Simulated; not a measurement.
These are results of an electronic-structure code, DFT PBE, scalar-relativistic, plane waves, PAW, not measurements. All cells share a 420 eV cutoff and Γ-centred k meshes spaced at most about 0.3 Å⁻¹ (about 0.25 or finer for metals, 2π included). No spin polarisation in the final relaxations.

These are static total energies at zero pressure. All come from trial cells, and lower structures may exist.

Task: Which of these relaxed structures of BW₃ is the lowest in energy?
1.

```
CELL_PARAMETERS angstrom
0.00000 3.04722 3.04722
3.04722 0.00000 3.04722
3.04722 3.04722 0.00000
ATOMIC_POSITIONS crystal
B 0.00000 0.00000 0.00000
W 0.25000 0.25000 0.25000
W 0.75000 0.75000 0.75000
W 0.50000 0.50000 0.50000
```

2.

```
CELL_PARAMETERS angstrom
4.08757 0.00000 0.00000
0.00000 4.08757 0.00000
0.00000 0.00000 3.36198
ATOMIC_POSITIONS crystal
B 0.50000 0.50000 0.50000
W 0.00000 0.00000 0.50000
W 0.00000 0.50000 0.00000
W 0.50000 0.00000 0.00000
```

3.

```
CELL_PARAMETERS angstrom
4.80880 0.00000 0.00000
0.00000 4.80880 0.00000
0.00000 0.00000 4.80880
ATOMIC_POSITIONS crystal
B 0.00000 0.00000 0.00000
B 0.50000 0.50000 0.50000
W 0.25000 0.00000 0.50000
W 0.50000 0.75000 0.00000
W 0.75000 0.00000 0.50000
W 0.50000 0.25000 0.00000
W 0.00000 0.50000 0.75000
W 0.00000 0.50000 0.25000
```

4.

```
CELL_PARAMETERS angstrom
3.01663 0.00000 0.00000
-1.50831 2.61247 0.00000
0.00000 0.00000 14.16978
ATOMIC_POSITIONS crystal
B 0.00000 0.00000 0.00000
B 0.00000 0.00000 0.50000
W 0.33333 0.66667 0.09082
W 0.66667 0.33333 0.59082
W 0.33333 0.66667 0.40918
W 0.66667 0.33333 0.90918
W 0.33333 0.66667 0.75000
W 0.66667 0.33333 0.25000
```

Result: 4. It has space group P6_3/mmc (No. 194); the next, 3, with the A15 type, space group Pm-3n (No. 223), lies 0.33 eV/atom higher. Counting W atoms around B (those within 1.25 times the shortest such distance or 1.15 times the sum of covalent radii), the lowest has B 6 and the next has B 12. Even the lowest lies +0.07 eV/atom against the elements.

These runs have no spin–orbit coupling, which can matter for W. A magnetic state wasn't ruled out in cells without spin, among them P4/mmm, Fm-3m. Cells relaxed within their symmetry can be saddle points. Some candidate types were left out of the draw beforehand, so a known form may be missing.

Run times: 4 of the runs behind this (PBE cell relaxation; inputs of 4 to 8 atoms) took 37 s to 2.3 min of wall time each, on one thread of Arm Neoverse V1. Launch command: `dft run input.yaml --threads 1 --pin off --max-ram 2560MiB --backend cpu --events-out ev --progress --plain --runs-dir out`. The hosts were shared with other jobs. The program was a development build.
